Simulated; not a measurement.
Method: DFT PBE, scalar-relativistic, plane waves, PAW. All cells share a 420 eV cutoff and Γ-centred k meshes spaced at most about 0.3 Å⁻¹ (about 0.25 or finer for metals, 2π included). No spin polarisation.

These are static total energies at zero pressure.

Two forms of Ge2Sb2S were relaxed alike.

A.

```cif
data_structure
_symmetry_space_group_name_H-M 'P-3m1'
_symmetry_Int_Tables_number 164
_cell_length_a 3.3729
_cell_length_b 3.3729
_cell_length_c 11.7799
_cell_angle_alpha 90.000
_cell_angle_beta 90.000
_cell_angle_gamma 120.000
_cell_volume 116.06
loop_
_atom_site_label
_atom_site_type_symbol
_atom_site_symmetry_multiplicity
_atom_site_Wyckoff_symbol
_atom_site_fract_x
_atom_site_fract_y
_atom_site_fract_z
_atom_site_occupancy
Ge1 Ge 2 d 0.33333 0.66667 0.34982 1
Sb1 Sb 2 c 0.00000 0.00000 0.87061 1
S1 S 1 b 0.00000 0.00000 0.50000 1
```

B.

```cif
data_structure
_symmetry_space_group_name_H-M 'P-3m1'
_symmetry_Int_Tables_number 164
_cell_length_a 3.9506
_cell_length_b 3.9506
_cell_length_c 8.7682
_cell_angle_alpha 90.000
_cell_angle_beta 90.000
_cell_angle_gamma 120.000
_cell_volume 118.51
loop_
_atom_site_label
_atom_site_type_symbol
_atom_site_symmetry_multiplicity
_atom_site_Wyckoff_symbol
_atom_site_fract_x
_atom_site_fract_y
_atom_site_fract_z
_atom_site_occupancy
Ge1 Ge 2 d 0.33333 0.66667 0.17835 1
Sb1 Sb 2 d 0.33333 0.66667 0.61958 1
S1 S 1 a 0.00000 0.00000 0.00000 1
```

**Question.** Which is lower in energy, and by how much?

**Answer.** B is lower, by 40 meV/atom. A has space group P-3m1 (No. 164), 23.2 Å³/atom and no gap on its mesh; B has space group P-3m1 (No. 164), 23.7 Å³/atom and no gap. Counting Ge or Sb atoms around S (for each partner element, those within 1.25 times its shortest distance or 1.15 times the sum of covalent radii, where it is the nearest in units of that sum or under 1.3; the shortest distance is added where it exceeds 1.18 times the sum of covalent radii), A has S 6 and B has S 6 from 2.8 Å. A holds Sb–Sb pairs (shortest 3.05 Å); in B the shortest Sb–Sb distance is 3.10 Å, near bonding range too. Even the lower one lies +0.14 eV/atom against the reference forms of the elements (uncorrected), so neither is stable at this level. Both come from invented guesses.

These runs have no spin–orbit coupling, which can matter for Sb. The zero gap of P-3m1 at 23.7 Å³/atom may come from the functional, which often closes small gaps. Cells relaxed within their symmetry can be saddle points.
